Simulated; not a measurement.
Orderings of Si5C3 on the diamond lattice

Computed with an electronic-structure code, DFT PBE, scalar-relativistic, plane waves, PAW. All cells share a 420 eV cutoff and Γ-centred k meshes spaced about 0.3 Å⁻¹ or finer (0.25 for metals, 2π included). No spin polarisation.

All energies are static (0 K, no zero-point motion). Each row is a relaxed arrangement of Si and C on shared sites of the diamond type. The column n gives the unlike atoms among the 4 nearest shared sites, averaged over those sites; energies count from the lowest row.

| row | space group | source | atoms | n (of 4) | V (Å³/atom) | gap on mesh (eV) | ΔE (meV/atom) |
| --- | --- | --- | --- | --- | --- | --- | --- |
| 1 | P-43m (No. 215) | invented | 8 | 3.00 | 12.70 | 0 | 116 |
| 2 | R3m (No. 160) | invented | 8 | 3.00 | 12.22 | 0 | ? |
| 3 | P-4m2 (No. 115) | invented | 8 | 3.00 | 12.35 | 0 | 0 |

The cell of row 2:

```yaml
crystal:
  lattice:
    - [1.58876, 0.91727, 11.18198]
    - [-1.58876, 0.91727, 11.18198]
    - [0.00000, -1.83455, 11.18198]
  atoms:
    - { symbol: Si, position: [0.99066, 0.99066, 0.99066] }
    - { symbol: Si, position: [0.50827, 0.50827, 0.50827] }
    - { symbol: Si, position: [0.24963, 0.24963, 0.24963] }
    - { symbol: Si, position: [0.76686, 0.76686, 0.76686] }
    - { symbol: Si, position: [0.69629, 0.69629, 0.69629] }
    - { symbol: C, position: [0.93425, 0.93425, 0.93425] }
    - { symbol: C, position: [0.45118, 0.45118, 0.45118] }
    - { symbol: C, position: [0.19305, 0.19305, 0.19305] }
```

Question: Estimate the missing energy, and say where the row ranks.

Answer: 4 meV/atom, level, within the noise, with row 3 and below row 1. The count n alone doesn't order these rows. Rows 1 and 2 share n and still differ by 112 meV/atom, so farther pairs, strain or a change of electronic state count too. Row 2: Si on its first site has 1 C at 1.89 Å and 3 Si at 2.25 Å; Si on its second site has 4 C at 1.92–1.93 Å; Si on its third site is surrounded by 4 C at 1.90–1.93 Å; C on its first site is surrounded by 4 Si at 1.89–1.93 Å; 4 more sites not described.

For metals, differences of a few meV/atom aren't resolved. The zero gap of P-43m may come from the functional, which often closes small gaps. Only small cells were tried. Some structure types and database cells were kept out of the candidates from the start, so a known form may be missing.

Wall time of the runs, where recorded: PBE cell relaxation (8 runs, 8 atoms), 13 s to 11 min each on one thread; PBE phonon run, 6.4 min on 3 threads. They ran on Arm Neoverse V1. Launch command of the longest: `dft run input.yaml --threads 1 --pin off --max-ram 2560MiB --backend cpu --events-out ev --progress --plain --runs-dir out`. The times give a sense of scale, and aren't a controlled comparison. The hosts were shared with other jobs. The program was a development build.
